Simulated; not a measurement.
Runs of the program on TePt. Symmetry: F-43m, No. 216, cubic system. Conventional cell: a = 5.746 Å, b = 5.746 Å, c = 5.746 Å, α = 90.00°, β = 90.00°, γ = 90.00°. Te (site symmetry -43m) is surrounded by 4 Pt at 2.49 Å. Around Pt (site symmetry -43m) lie 4 Te at 2.49 Å. The cell was built by a generator and needn't be a form met in nature.

```tsv
task	level	cell	k mesh	smearing	atoms under strain	gap on the mesh (eV)	pressure (GPa)	relaxed volume (Å³/atom)
relaxation of cell and atoms	BLYP+D4	relaxed	8 × 8 × 8	fermi-dirac 0.05 eV	-	none	0.0	27.09
single point	PBE	as given	8 × 8 × 8	gaussian 0.029 eV	-	none	18.2	-
relaxation of cell and atoms	BLYP+D3(BJ)	relaxed	8 × 8 × 8	fermi-dirac 0.05 eV	-	none	0.0	(a)
single point	PBE	as given	8 × 8 × 8	gaussian 0.03 eV	-	none	18.2	-
elastic constants	PBE	as given	6 × 6 × 6	fermi-dirac 0.05 eV	relaxed	none	18.3	-
```

Alike in all rows: potentials or basis built-in PAW; no spin polarisation; cutoff (eV) 420.

Q: Fill in the values left out.

A: (a) 26.75.

Caveats: so large a pressure means that the cell lies far from this level's equilibrium, or that cutoff or potentials fall short (some runs); the plane-wave basis is chosen anew once the cell has moved, so the energies of steps on either side of that aren't comparable (some runs); pairwise dispersion overbinds metals, which lowers pressure and volume (some runs); the PAW data sets come from PBE, with cores solved anew for the run's functional, which leaves a small shift of forces and pressure (some runs); the cell is more than 3 GPa from zero pressure, which shifts response properties (some runs); the elastic tensor has a negative eigenvalue, so either the cell is unstable as it stands or the mesh is too thin (some runs).

A k mesh can miss the band edges, and the runs leave out spin-orbit coupling on Pt, Te.

A gap of «none» marks a metal or a gap under the smearing width.

Wall times with 2 atoms in the input: PBE single point (2 runs), 2 to 2.4 s each; BLYP+D4 cell relaxation, 16 s; PBE elastic-constant run, 20 s; BLYP+D3(BJ) cell relaxation, 20 s. They ran on 2 threads of Intel Xeon at 2.7 GHz. Launch command: `dft run input.yaml --threads 2 --pin off --max-ram 5632MiB --backend cpu --events-out ev --progress --plain --runs-dir out`. The times give a sense of scale, and aren't a controlled comparison. The hosts were shared, so the times are rough. The program was a development build.
